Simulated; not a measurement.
The elements of this relaxed trial crystal are hidden behind letters.

```
lattice vectors (Å)
   4.6023    0.0000    0.0000
  -2.3012    3.9857    0.0000
   0.0000    0.0000    3.2598
fractional positions
X 0.6667 0.3333 0.0000
Z 0.0000 0.0000 0.5000
Q 0.3333 0.6667 0.0000
```

Level of theory: DFT PBE, scalar-relativistic, plane waves, PAW. Settings of the last relaxation (3-atom cell): 420 eV, 12×12×14 k points, Gaussian smearing of 0.10 eV, collinear spin.

- Space group: P-6m2 (No. 187)
- Conventional cell: a = 4.602 Å, c = 3.260 Å
- Volume per atom: 19.93 Å³
- Density: 8.48 g/cm³
- Energy over the elements: −0.06 eV/atom
- Gap on the 12×12×14 mesh of the 3-atom cell: 0 eV (a metal)
- Net moment per atom: 0.40 μB

Energies are uncorrected and count from the elements' standard states at the same level.

Question: X is a d-block element of period 6, Z is a d-block element of period 4 and Q is a p-block element of period 4. Which elements are they?

Answer: X = Hf, Z = Ti, Q = Se, so the formula is HfTiSe. Density times volume gives a mean mass of 8.48 × 19.93/1.6605 = 101.8 u per atom, and this set has 101.8 u. Hf is surrounded by 3 Se at 2.66 Å, 6 Ti at 3.12 Å and 2 Hf at 3.26 Å; Ti has 6 Hf at 3.12 Å, 6 Se at 3.12 Å and 2 Ti at 3.26 Å; Se is surrounded by 3 Hf at 2.66 Å, 6 Ti at 3.12 Å and 2 Se at 3.26 Å. Other sets within the hints have nearly the same mass, so mass alone doesn't settle it; this one was computed.

Spin–orbit coupling, which can matter for Hf, is left out. The magnetic state reached may not be the lowest. A structure relaxed within its symmetry needn't be a true minimum. Another cell of HfTiSe relaxed alike but without spin, in P4/nmm, lies 0.39 eV/atom lower, so this cell isn't the stable form at this level.

Wall-clock times, where recorded: PBE single point (3 atoms), 40 s; PBE cell relaxation (2 runs, 3 to 6 atoms), 8.7 to 15 min each. They ran on one thread of Intel Xeon at 2.5 GHz (Skylake/Cascade Lake). Launch command: `dft run input.yaml --threads 1 --pin off --max-ram 2560MiB --backend cpu --events-out ev --progress --plain --runs-dir out`. The times give a sense of scale, and aren't a controlled comparison. The hosts were shared, so the times are rough. The program was a development build.
